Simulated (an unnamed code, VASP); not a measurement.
**C: VASP beside the unnamed code**

```xyz
4
Lattice="2.4833 0.0000 0.0000 -1.2416 2.1506 0.0000 0.0000 0.0000 4.1362" Properties=species:S:1:pos:R:3 pbc="T T T"
C     0.0000    1.4337    0.2599
C     1.2416    0.7169    2.3280
C     1.2416    0.7169    3.8763
C     0.0000    1.4337    1.8082
```

Alike in both runs: functional LDA; k mesh 12 × 12 × 8; no spin polarisation.

The unnamed code relaxed the structure, and its values are those at the end. VASP's run is a single point on that final structure, the one shown.

|  | VASP | unnamed code |
| --- | --- | --- |
| version | VASP 6.6.1 | unnamed code |
| potentials or method | VASP PAW LDA potentials, release 64 (C) | scalar-relativistic, plane waves, PAW |
| plane-wave cutoff (eV) | 520 | 560 |
| occupations | gaussian, width 0.01 eV | fixed |
| valence electrons in the cell | 16 | 16 |

|  | VASP | unnamed code | unnamed code less VASP |
| --- | --- | --- | --- |
| gap on the k mesh at the Fermi level (eV) | 3.01 | 3.03 | +0.020 |
| least direct gap on the mesh (eV) | 4.97 | 4.97 | +0.005 |
| pressure (GPa) | 1.6 | 0.0 | -1.58 |
| rms of the force components (eV/Å) | 0.003 | 0.000 | -0.0031 |

A k mesh can miss the band edges. LDA gaps usually lie below the measured ones, often by a third to a half.

Run times:

- unnamed code: 2.8 s of wall time on 4 threads of an Intel Xeon 6975P-C (Granite Rapids), started by `dft run input.yaml --threads 4 --pin off --max-ram 8192MiB --backend cpu --events-out ev --progress --plain --runs-dir out`.

Each run was timed once on a host shared with other jobs, which can slow it. The unnamed code's time covers its whole relaxation, of 7 steps. The unnamed code was a development build.
